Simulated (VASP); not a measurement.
# Ba: kinetic-energy density

Ba, Im-3m (no. 229), 1 atom in the cell. PBE; PAW potentials Ba_sv (PBE set).

## Input

INCAR:
```
SYSTEM = Ba
ALGO = Normal
EDIFF = 1E-7
ENCUT = 520
ISIF = 2
ISMEAR = 1
LASPH = .True.
LCHARG = .True.
LREAL = .False.
LTAU = .True.
LWAVE = .False.
NELM = 100
PREC = Accurate
SIGMA = 0.1
```

KPOINTS:
```
k-points
0
Gamma
  6 6 6
```

POSCAR:
```
Ba
1.0
   -2.5065000000      2.5065000000      2.5065000000
    2.5065000000     -2.5065000000      2.5065000000
    2.5065000000      2.5065000000     -2.5065000000
Ba
1
Direct
    0.0000000000      0.0000000000      0.0000000000
```

Commands:
```
cat potpaw_PBE.64/Ba_sv/POTCAR > POTCAR
mpirun -np 1 vasp_std > vasp.out
```

## Result

- Kinetic energy of the pseudo orbitals (eV): 211.49

VASP 6.6.1 took 7.5 s on 1 core (Intel Xeon Platinum 8488C (Sapphire Rapids)), a shared host.
